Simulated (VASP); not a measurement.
GeSe, 2 atoms in the cell. It takes space group Pm-3m (No. 221, cubic). Conventional cell: a = 3.470 Å, b = 3.470 Å, c = 3.470 Å, α = 90.00°, β = 90.00°, γ = 90.00°. Around Ge (site symmetry m-3m) lie 8 Se at 3.00 Å. Se (site symmetry m-3m) has 8 Ge at 3.00 Å as nearest neighbours. The cell was built by a generator and needn't be a form met in nature.

| Quantity | Value |
| --- | --- |
| Program | VASP 6.6.1 |
| Task | single point |
| Functional | HSE06 |
| Potentials or basis | VASP PAW PBE potentials, release 64 (Ge_d, Se) |
| Cutoff | 520 eV |
| k mesh | 4 × 4 × 4 |
| Occupations | fermi-dirac, width 0.02 eV |
| Spin | no spin polarisation |
| Dipole correction | no |
| Exchange at q = 0 | truncated |
| Grid for exact exchange (PRECFOCK) | Normal |
| Screening parameter | 0.2079 1/A |
| Further INCAR settings | ALGO = Normal; EDIFF = 1e-07; NBANDS = 17 |

Potentials or basis: VASP PAW PBE potentials, release 64 (Ge_d, Se).

Launch:

```console
$ cat potpaw_PBE.64/Ge_d/POTCAR potpaw_PBE.64/Se/POTCAR > POTCAR
$ cp INCAR.step1 INCAR
$ mpirun -np 1 vasp_std > vasp.out
$ cp INCAR.step2 INCAR
$ mpirun -np 1 vasp_std > vasp.out
```

Hardware: 1 thread of Intel(R) Xeon(R) Platinum 8175M CPU @ 2.50GHz (Skylake/Cascade Lake), on a shared host.

Q: How long does it take, and how much memory?

A: Run time: 13 min on 1 thread of Intel(R) Xeon(R) Platinum 8175M CPU @ 2.50GHz (Skylake/Cascade Lake), with other jobs on the host, peak memory 0.27 GiB. Counts: scf iterations 13, k points 10.
